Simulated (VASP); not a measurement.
# SnSe₂: vacuum levels of a slab or layer

SnSe₂, sheet, 3 atoms in the cell. PBEsol; PAW potentials Sn_d, Se (PBE set).

Crystal: single layer, 1T (octahedral); Vacuum (Å): 25; k-point spacing in the plane (1/Å): 0.13; Dipole correction: yes; Starting cell: layer relaxed first with the same functional.

## Input

INCAR:
```
SYSTEM = SnSe2
ALGO     = Normal         ! electronic algorithm
AMIN     = 0.01         
DIPOL    = 0.5 0.5 0.5  
EDIFF    = 1E-7           ! SCF threshold, eV
ENCUT    = 430            ! plane-wave cutoff, eV
GGA      = PS             ! functional
IDIPOL   = 3            
ISMEAR   = 0              ! smearing method
KPAR     = 4            
LASPH    = .True.         ! aspherical terms in the spheres
LCHARG   = .False.        ! write CHGCAR
LDIPOL   = .True.       
LREAL    = .False.        ! projectors in reciprocal space
LVACPOTAV= .True.       
LVHAR    = .True.       
LWAVE    = .False.        ! write WAVECAR
NELM     = 120            ! most SCF steps
PREC     = Accurate       ! precision mode
SIGMA    = 0.02           ! smearing width, eV
```

KPOINTS:
```
Automatic mesh
0
Gamma
  26 15 1
  0 0 0
```

POSCAR:
```
SnSe2
1.0
    3.8039710642      0.0000000000      0.0000000000
    5.7059565963      3.2943355768      0.0000000000
    0.0000000000      0.0000000000     28.1773715057
Sn Se
1 2
Direct
    0.0000000000      0.0000000000      0.5000000000
    0.0000000000      0.3333333333      0.5563816165
    0.0000000000      0.6666666667      0.4436183835
```

Commands:
```
cat potpaw_PBE.64/Sn_d/POTCAR potpaw_PBE.64/Se/POTCAR > POTCAR
mpirun -np 4 vasp_std > vasp.out
```

## Result

- Ionisation potential, upper and lower face (eV): 5.98, 5.98
- Electron affinity, upper and lower face (eV): 5.25, 5.25
- Gap on the mesh (eV): 0.73

Ionisation potential: 5.98 eV on both faces.

Electron affinity: 5.25 eV on both faces.

Limits: Band edges are those on the mesh, and even and odd meshes hold different points.

VASP 6.6.1 took 991 s on 4 cores (Intel Xeon Platinum 8259CL @ 2.50GHz (Skylake/Cascade Lake)), a shared host.
